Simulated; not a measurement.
# Rb2S: the band gap up the ladder of functionals

One table from this session's results is given with a row withheld; the runs are named, their logs left out.

Program: an electronic-structure code. PAW datasets, plane waves. Computed at 0 K without zero-point motion; spin polarisation is off.

## Starting point

The cell was relaxed beforehand with r2SCAN.

The symmetry is Fm-3m (No. 225, cubic); conventional cell a = 7.769 Å, 39.08 Å³ an atom. S has 8 Rb at 3.36 Å; Rb has 4 S at 3.36 Å.

Coordinates:

```cif
data_structure
_symmetry_space_group_name_H-M 'Fm-3m'
_symmetry_Int_Tables_number 225
_cell_length_a 7.7690
_cell_length_b 7.7690
_cell_length_c 7.7690
_cell_angle_alpha 90.000
_cell_angle_beta 90.000
_cell_angle_gamma 90.000
_cell_volume 468.91
loop_
_atom_site_label
_atom_site_type_symbol
_atom_site_symmetry_multiplicity
_atom_site_Wyckoff_symbol
_atom_site_fract_x
_atom_site_fract_y
_atom_site_fract_z
_atom_site_occupancy
S1 S 4 a 0.00000 0.00000 0.00000 1
Rb1 Rb 8 c 0.25000 0.75000 0.75000 1
```

Set-up of the first run:

input.yaml reads:

```yaml
crystal:
  lattice:
    - [0.0, 3.8844790349, 3.8844790349]
    - [3.8844790349, 0.0, 3.8844790349]
    - [3.8844790349, 3.8844790349, 0.0]
  atoms:
    - { symbol: S, position: [0.0, 0.0, 0.0] }
    - { symbol: Rb, position: [0.25, 0.25, 0.25] }
    - { symbol: Rb, position: [0.75, 0.75, 0.75] }
kpoints:
  mp_grid: { grid: [6, 6, 6] }
  band_path:
    path:
      - [[0.0, 0.0, 0.0], [0.5, 1.065777351232e-35, 0.5], [0.625, 0.25, 0.625]]
      - [[0.375, 0.375, 0.75], [0.0, 0.0, 0.0], [0.5, 0.5, 0.5], [0.5, 0.25, 0.75], [0.5, 1.065777351232e-35, 0.5]]
    npoints: 10
hamiltonian:
  xc: pbe
scf:
  occupations: { method: fermi_dirac, width: 0.02 }
  n_extra_bands: 4
output:
  forces: true
  stress: true
  eigenvalues: true
```

On the command line:

```console
$ dft run input.yaml --threads 2 --pin off --max-ram 2211MiB --backend cpu --events-out ev --progress --plain --runs-dir out
```

Steps of the session up to this table: PBE band path; r2SCAN at the same geometry; Single point with HSE06; Single point with PBE+SOC; PBE0; Single point with LDA; G0W0 on PBE; One-shot GW from PBE; DDH-PBE0; HSE06+SOC; Single point with Hartree-Fock; Single point with r2SCANh.

One of the session's tables, all rows but one given; the rest of the session is left out.

| level | gap (eV) |
| --- | --- |
| PBE | 2.02 |
| r2SCAN | 2.36 |
| HSE06 | 2.92 |
| PBE+SOC | 2.01 |
| PBE0 | ? |
| LDA | 1.72 |
| G0W0@PBE (349 empty bands) | 3.39 |
| G0W0@PBE (868 empty bands) | 3.49 |
| DDH-PBE0 | 4.04 |
| HSE06+SOC | 2.91 |
| Hartree-Fock | 8.45 |
| r2SCANh | 2.91 |

**Question.** Estimate the row for PBE0.

As computed: gap (eV): 3.62. In the column «gap (eV)» it lies between G0W0@PBE (868 empty bands) (3.49) and DDH-PBE0 (4.04).

Meshes: PBE 6×6×6, r2SCAN 6×6×6, HSE06 4×4×4, PBE+SOC 6×6×6, PBE0 4×4×4, LDA 6×6×6, DDH-PBE0 4×4×4, HSE06+SOC 4×4×4, Hartree-Fock 4×4×4, r2SCANh 4×4×4

In words: The gap runs from 1.72 eV (LDA) to 8.45 eV (Hartree-Fock). PBE reaches 58 % of the G0W0@PBE value, and r2SCAN 68 %. PBE0 lies 0.70 eV above HSE06, which differs from it by screening the long-range exchange. Hartree-Fock lies above G0W0@PBE by 5.0 eV. No extrapolation in bands, cutoff or mesh was made for G0W0.

Caveats from the session: Warnings in the runs' records: stress scf threshold loose, stress exchange threshold loose.

Cost: 12 timed runs behind this (inputs of 3 atoms) needed 1.6 s to 14 min of wall time each (median 61 s), on 2 threads of Intel Xeon Platinum 8375C (Ice Lake). For example: LDA single point, 1.6 s; PBE band structure, 2.6 s; r2SCAN single point, 4.7 s; PBE0 single point, 59 s; HSE06 single point, 62 s; r2SCANh single point, 65 s. Each time covers all that its run computed. The hosts were shared with other jobs. The program was a development build.
